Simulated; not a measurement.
**Pressure against volume in NaAg2**

The cell was reached from a generator's guess, though it ends in a space group that the part of the Crystallography Open Database at hand lists for this formula.

Level of theory: DFT PBE, scalar-relativistic, plane waves, PAW. Settings of the last relaxation (6-atom cell): 420 eV, 8×8×8 k points, Gaussian smearing of 0.10 eV, no spin polarisation.

```xyz
6
Lattice="0.0000 4.0105 4.0105 4.0105 0.0000 4.0105 4.0105 4.0105 0.0000" Properties=species:S:1:pos:R:3 pbc="T T T"
Na    6.0158    6.0158    6.0158
Na    4.0105    4.0105    4.0105
Ag    1.0026    1.0026    1.0026
Ag    1.0026    3.0079    3.0079
Ag    3.0079    1.0026    3.0079
Ag    3.0079    3.0079    1.0026
```

The cell was set to several volumes, with shape and atoms relaxed at each where symmetry leaves them free. Pressure is positive in compression, and energies count from the lowest row. No row has a gap on its mesh.

```csv
row,V (Å³/atom),P (GPa),ΔE (meV/atom)
1,18.922,8.44,59.5
2,19.567,?,?
3,20.212,3.43,12.9
4,20.857,1.55,3.0
5,21.502,0.00,0.0
6,22.147,-1.28,2.7
7,22.792,-2.34,10.1
8,23.653,-3.47,25.8
```

Problem. Find B = −V·ΔP/ΔV from rows 4 and 6 and from rows 1 and 3, and from the two its slope B′ and its value B0 at zero pressure.

Solution. Rows 4 and 6 give −(20.857 + 22.147)/2 × (-1.28 − (1.55))/(22.147 − 20.857) = 47.2 GPa at a mean pressure of 0.14 GPa. Rows 1 and 3 give −(18.922 + 20.212)/2 × (3.43 − (8.44))/(20.212 − 18.922) = 76.0 GPa at a mean pressure of 5.93 GPa. So B′ = (76.0 − 47.2)/(5.93 − (0.14)) = 4.97 and B0 = 47.2 − 4.97 × (0.14) = 46.5 GPa. A third-order Birch–Murnaghan fit to all the energies gives B0 = 47.0 GPa and B′ = 5.3.

Problem. Estimate the pressure and energy of row 2.

Solution. From row 5, V0 = 21.502 × (1 + (0.00)/46.5) = 21.502 Å³/atom. Murnaghan's form P = (B0/B′)·[(V0/V)^B′ − 1] gives (46.5/4.97) × [(21.502/19.567)^4.97 − 1] = 5.59 GPa; the computed pressure is 5.70 GPa, so the estimate is off by -0.11 GPa. The work of compression from row 3, with the mean of the two pressures, gives ΔE = 12.9 + (5.59 + 3.43)/2 × (20.212 − 19.567)/160.2 × 1000 = 31.1 meV/atom (1 eV/Å³ = 160.2 GPa); the computed value is 31.2 meV/atom.

All volumes keep the k mesh of the relaxed cell. A structure relaxed within its symmetry needn't be a true minimum.

Wall-clock times with 6 atoms in the input, where recorded: PBE single point (7 runs), 14 to 24 s each; PBE cell relaxation (2 runs), 18 to 56 s each. They ran on one thread of Arm Neoverse N1. Launch command: `dft run input.yaml --threads 1 --pin off --max-ram 2560MiB --backend cpu --events-out ev --progress --plain --runs-dir out`. The times give a sense of scale, and aren't a controlled comparison. The hosts were shared with other jobs. The program was a development build.
